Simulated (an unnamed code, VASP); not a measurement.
# CsH in VASP and in the unnamed code

The input POSCAR:

```
CsH
1.0
    3.7787657201      0.0880760037      0.0880760037
    0.0880760037      3.7787657201      0.0880760037
    0.0880760037      0.0880760037      3.7787657201
Cs H
1 1
Direct
    0.0000000000      0.0000000000      0.0000000000
    0.5000000000      0.5000000000      0.5000000000
```

INCAR.step1

```
PREC     = Accurate       # precision mode
ENCUT    = 520            # plane-wave cutoff, eV
EDIFF    = 1E-5           # SCF threshold, eV
ISMEAR   = 0              # smearing method
SIGMA    = 0.01           # smearing width, eV
LREAL    = F              # projectors in reciprocal space
LASPH    = T              # aspherical terms in the spheres
NELM     = 100            # most SCF steps
ALGO     = Normal         # electronic algorithm
ISIF     = 2              # what is computed and relaxed
LWAVE    = T              # write WAVECAR
NBANDS   = 12             # bands
GGA      = PE             # functional
```

The input INCAR.step2:

```
PREC     = Accurate       # precision mode
ENCUT    = 520            # plane-wave cutoff, eV
EDIFF    = 1E-6           # SCF threshold, eV
ISMEAR   = 0              # smearing method
SIGMA    = 0.01           # smearing width, eV
LREAL    = F              # projectors in reciprocal space
LASPH    = T              # aspherical terms in the spheres
NELM     = 100            # most SCF steps
ALGO     = Normal         # electronic algorithm
ISIF     = 2              # what is computed and relaxed
LWAVE    = F              # write WAVECAR
LCHARG   = T              # write CHGCAR
GGA      = PE             # functional
LHFCALC  = T              # exact exchange
HFSCREEN = 0.2079         # screening, 1/A
PRECFOCK = Normal       
LELF     = T              # ELF
LVHAR    = T            
NBANDS   = 12             # bands
ISTART   = 1
```

File KPOINTS:

```
Automatic mesh
0
Gamma
  4 4 4
```

Input for the unnamed code:

```yaml
crystal:
  lattice:
    - [3.7787657201, 0.0880760037, 0.0880760037]
    - [0.0880760037, 3.7787657201, 0.0880760037]
    - [0.0880760037, 0.0880760037, 3.7787657201]
  atoms:
    - { symbol: Cs, position: [0.0, 0.0, 0.0] }
    - { symbol: H, position: [0.5, 0.5, 0.5] }
kpoints:
  mp_grid: { grid: [4, 4, 4] }
  band_path:
    path: [[0.0, 0.0, 0.0], [0.0, 0.5, 0.0], [0.5, 0.5, 0.0], [0.5, 0.5, 0.5]]
    npoints: 1
hamiltonian:
  xc: hse06
scf:
  occupations: { method: fixed }
  n_extra_bands: 4
output:
  forces: true
  stress: true
  eigenvalues: true
```

Change from the starting cell: epitaxial_111 strain -3.2%.

Alike in both runs: task single point; functional HSE06; k mesh 4 × 4 × 4; no spin polarisation.

```csv
,VASP,unnamed code
version,VASP 6.6.1,unnamed code
potentials or method,"VASP PAW PBE potentials, release 64 (Cs_sv, H)","plane waves, PAW"
plane-wave cutoff (eV),520,420
occupations,"gaussian, width 0.01 eV",fixed
valence electrons in the cell,10,10
```

```csv
,VASP,unnamed code,unnamed code less VASP
gap on the k mesh at the Fermi level (eV),3.35,3.39,+0.038
pressure (GPa),0.7,0.7,+0.01
largest component of the traceless stress (GPa),0.19,0.19,-0.003
```

The unnamed code warned: «stress_exchange_threshold_loose».

Caveats: the PAW data sets were made with another functional, which shifts forces and pressure a little (VASP); spin-orbit coupling is left out, which moves the levels of the heavy elements. A k mesh can miss the band edges.

How long it took:

- unnamed code: 28 s of wall time on 4 threads (processor not recorded), started by `dft run input.yaml --threads 4 --pin off --max-ram 3686MiB --backend cpu --events-out ev --progress --plain --runs-dir out`.

Each time is that of a single run on a shared host, so it is rough. A time includes anything else that the run computed. The unnamed code was a development build. These times show the scale of the cost.
